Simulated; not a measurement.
# BiF5: the cost of one run

Method: DFT PBEsol, scalar-relativistic, plane waves, PAW.

## (1) The system as given

Symmetry: I4/m, No. 87, tetragonal system. Conventional cell: a = 6.581 Å, b = 6.581 Å, c = 4.229 Å, α = 90.00°, β = 90.00°, γ = 90.00°. Around Bi (site symmetry 4/m) lie 6 F at 1.90 to 2.11 Å. Around F (site symmetry m) lie 1 Bi at 1.90 Å. Around F (site symmetry 4/m) lie 2 Bi at 2.11 Å.

As a file:

```
CELL_PARAMETERS angstrom
-3.29050 3.29050 2.11450
3.29050 -3.29050 2.11450
3.29050 3.29050 -2.11450
ATOMIC_POSITIONS crystal
Bi 0.00000 0.00000 0.00000
F 0.89100 0.26700 0.15800
F 0.73300 0.89100 0.62400
F 0.10900 0.73300 0.84200
F 0.26700 0.10900 0.37600
F 0.50000 0.50000 0.00000
```

Source of the structure: the Crystallography Open Database.

## (2) Probe: one point at the start

File input.yaml:

```yaml
crystal:
  lattice:
    - [-3.2905, 3.2905, 2.1145]
    - [3.2905, -3.2905, 2.1145]
    - [3.2905, 3.2905, -2.1145]
  atoms:
    - { symbol: Bi, position: [0.0, 0.0, 0.0] }
    - { symbol: F, position: [0.891, 0.267, 0.158] }
    - { symbol: F, position: [0.733, 0.891, 0.624] }
    - { symbol: F, position: [0.109, 0.733, 0.842] }
    - { symbol: F, position: [0.267, 0.109, 0.376] }
    - { symbol: F, position: [0.5, 0.5, 0.0] }
basis:
  ecutwfc: 420
kpoints:
  mp_grid: { grid: [6, 6, 6] }
hamiltonian:
  xc: pbesol
scf:
  occupations: { method: gaussian, width: 0.1 }
output:
  forces: true
  stress: true
  eigenvalues: true
```

Run with:

```bash
> dft run input.yaml --threads 4 --pin off --max-ram 5120MiB --backend cpu --events-out ev --progress --plain --runs-dir out
```

What time and memory should one allow on 4 threads of Arm Neoverse V1, shared host?

About 2 s, with a peak of 0.42 GiB.
